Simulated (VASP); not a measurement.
# Ti₃Al, electric field gradients: which settings are enough?

Ti₃Al, P6_3/mmc (no. 194), 8 atoms in the cell. LDA, electric field gradients; PAW potentials Ti_sv, Al (LDA set). VASP 6.6.1.

Wanted: Vzz within 0.5 V/Å²; asymmetry within 0.1.

POSCAR:
```
Ti3Al
1.0
    5.7640000000      0.0000000000      0.0000000000
   -2.8820000000      4.9917704274      0.0000000000
    0.0000000000      0.0000000000      4.6640000000
Ti Al
6 2
Direct
    0.1667000000      0.3334000000      0.7500000000
    0.3334000000      0.1667000000      0.2500000000
    0.1667000000      0.8333000000      0.7500000000
    0.8333000000      0.6666000000      0.2500000000
    0.6666000000      0.8333000000      0.7500000000
    0.8333000000      0.1667000000      0.2500000000
    0.6666666667      0.3333333333      0.7500000000
    0.3333333333      0.6666666667      0.2500000000
```

The series start from ENCUT (eV): 450; k mesh: 11 × 11 × 12; EDIFF (eV): 1e-7; SIGMA (eV): 0.1; LREAL: no; PREC: Accurate. Each series keeps the choices made before it, and each single choice may use up half of a tolerance.

## ENCUT (eV)

| ENCUT (eV) | Vzz, largest deviation (V/Å²) | Asymmetry, largest deviation | SCF iterations | Time (s) |
|---|---|---|---|---|
| 300 | 0.23 | 0.02 | 15 | 79 |
| 350 | 0.17 | 0.01 | 15 | 87 |
| 450 | 0.01 | 0.00 | 16 | 142 |
| 500 | 0.02 | 0.00 | 16 | 185 |
| 550 | 0.02 | 0.00 | 16 | 225 |
| 700 (reference) | 0.00 | 0.00 | 16 | 293 |

Chosen: 300, the loosest value from which every tighter one stays within half of the tolerance.

## k mesh

| k mesh | Vzz, largest deviation (V/Å²) | Asymmetry, largest deviation | SCF iterations | Time (s) |
|---|---|---|---|---|
| 5 × 5 × 6 | 0.37 | 0.09 | 15 | 16 |
| 6 × 6 × 7 | 0.30 | 0.06 | 15 | 22 |
| 8 × 8 × 8 | 0.43 | 0.01 | 15 | 36 |
| 9 × 9 × 10 | 0.31 | 0.00 | 15 | 50 |
| 11 × 11 × 12 | 0.07 | 0.00 | 15 | 79 |
| 13 × 13 × 14 | 0.01 | 0.00 | 15 | 117 |
| 15 × 15 × 16 (reference) | 0.00 | 0.00 | 15 | 164 |

Chosen: 11 × 11 × 12.

## EDIFF (eV)

| EDIFF (eV) | Vzz, largest deviation (V/Å²) | Asymmetry, largest deviation | SCF iterations | Time (s) |
|---|---|---|---|---|
| 0.0001 | 0.04 | 0.00 | 11 | 57 |
| 1e-5 | 0.01 | 0.00 | 13 | 66 |
| 1e-6 | 0.00 | 0.00 | 14 | 73 |
| 1e-7 | 0.00 | 0.00 | 15 | 79 |
| 1e-8 (reference) | 0.00 | 0.00 | 16 | 84 |

Chosen: 0.0001.

## SIGMA (eV)

| SIGMA (eV) | Vzz, largest deviation (V/Å²) | Asymmetry, largest deviation | SCF iterations | Time (s) |
|---|---|---|---|---|
| 0.3 | 0.50 | 0.10 | 11 | 57 |
| 0.2 | 0.17 | 0.07 | 11 | 57 |
| 0.1 | 0.06 | 0.02 | 11 | 57 |
| 0.05 (reference) | 0.00 | 0.00 | 11 | 80 |

Chosen: 0.1.

These runs use the 11 × 11 × 12 mesh, and narrower widths need denser meshes.

## LREAL

| LREAL | Vzz, largest deviation (V/Å²) | Asymmetry, largest deviation | SCF iterations | Time (s) |
|---|---|---|---|---|
| no | 0.00 | 0.00 | 11 | 57 |
| Auto | 0.00 | 0.00 | 11 | 170 |

Chosen: no; no other choice that stays within half of the tolerance saves 30 % of the time.

## PREC

| PREC | Vzz, largest deviation (V/Å²) | Asymmetry, largest deviation | SCF iterations | Time (s) |
|---|---|---|---|---|
| Accurate | 0.00 | 0.00 | 11 | 57 |
| Normal | 0.08 | 0.05 | 11 | 42 |

Chosen: Accurate.

## All choices together

| Input | Vzz, largest deviation (V/Å²) | Asymmetry, largest deviation | Time (s) |
|---|---|---|---|
| defaults, on a 9 × 9 × 10 mesh (naive) | 0.36 | 0.05 | 20 |
| chosen settings | 0.45 | 0.01 | 57 |
| reference settings throughout | 0.00 | 0.00 | 808 |

The tolerance is met.

Values of the reference run: Vzz: -12.84, -12.84, -12.84, -12.84, -12.84, -12.84, 2.36, 2.36 V/A^2; Asymmetry: 0.13, 0.13, 0.131, 0.13, 0.13, 0.131, 0.001, 0.001.

## The input

INCAR:
```
  GGA = CA
  PREC = Accurate
  ENCUT = 300
  EDIFF = 1E-4
  LREAL = F
  LASPH = T
  ALGO = Normal
  NELM = 120
  LWAVE = F
  LCHARG = F
  ISMEAR = 1
  SIGMA = 0.1
  LEFG = T
  QUAD_EFG = 302 146.6
  KPAR = 4
```

KPOINTS:
```
Automatic mesh
0
Gamma
  11 11 12
  0 0 0
```

Commands:
```
cat potpaw_LDA.64/Ti_sv/POTCAR potpaw_LDA.64/Al/POTCAR > POTCAR
mpirun -np 4 vasp_std > vasp.out
```

The naive input happens to agree within the tolerance here, in 20 s.

The chosen input took VASP 6.6.1 57 s on 4 cores (Intel Xeon Platinum 8259CL @ 2.50GHz (Skylake/Cascade Lake)), a shared host.
